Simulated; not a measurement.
LiF in the h-MgO structure, relaxed with r2SCAN. It is hexagonal, P6_3/mmc (No. 194); conventional cell a = 3.280 Å, c = 4.000 Å, 9.32 Å³ an atom. Li is surrounded by 5 F at 1.89–2.00 Å; F is surrounded by 5 Li at 1.89–2.00 Å.

3 runs of a PAW code on this cell differ in the functional (and in the settings that go with it). Levels are in eV from each run's valence top; v1 is the last filled band, c1 the first empty one.

Run A, mean stress +0.9 GPa (compression positive):
```
point     v2     v1     c1     c2
    Γ  -0.50   0.00   9.98  17.30
    M  -0.94  -0.50  12.69  16.07
    K  -1.20  -0.82  13.33  17.56
    A  -0.92  -0.92  12.58  12.58
    L  -0.41  -0.41  13.25  13.25
    H  -0.13  -0.13  14.51  14.51
```

Run B, mean stress +0.1 GPa (compression positive):
```
point     v2     v1     c1     c2
    Γ  -0.57   0.00  19.75  27.95
    M  -1.04  -0.56  22.49  26.67
    K  -1.34  -0.90  23.12  27.56
    A  -1.04  -1.04  22.53  22.53
    L  -0.45  -0.45  23.19  23.19
    H  -0.15  -0.15  24.37  24.37
```

Run C, mean stress 0.0 GPa (compression positive):
```
point     v2     v1     c1     c2
    Γ  -0.49   0.00   8.53  15.84
    M  -0.90  -0.48  11.20  14.72
    K  -1.15  -0.78  11.82  16.20
    A  -0.88  -0.88  11.11  11.11
    L  -0.40  -0.40  11.84  11.84
    H  -0.13  -0.13  13.03  13.03
```

Question: Match the runs to r2SCAN, HSE06, Hartree-Fock.

Answer: A is HSE06, B is Hartree-Fock, C is r2SCAN. In order of the gap: r2SCAN 8.53, HSE06 9.98, Hartree-Fock 19.75 eV.

Spin-unpolarised throughout. Whether this structure exists isn't addressed.

The program warns that its thresholds are loose for a hybrid's stress.

The meshes of the hybrids are coarse, so their gaps aren't converged to the digits shown.

Timing: 6 timed runs behind this (inputs of 4 atoms) took 7.7 s to 2.1 min of wall time each (median 65 s), on 2 threads (processor not recorded). Among them: r2SCAN single point, 10 s; r2SCAN relaxation, 48 s; HSE06 single point, 2.1 min. Launch command: `dft run input.yaml --threads 2 --pin off --max-ram 2211MiB --backend cpu --events-out ev --progress --plain --runs-dir out`. This isn't a like-for-like benchmark. The program was a development build.
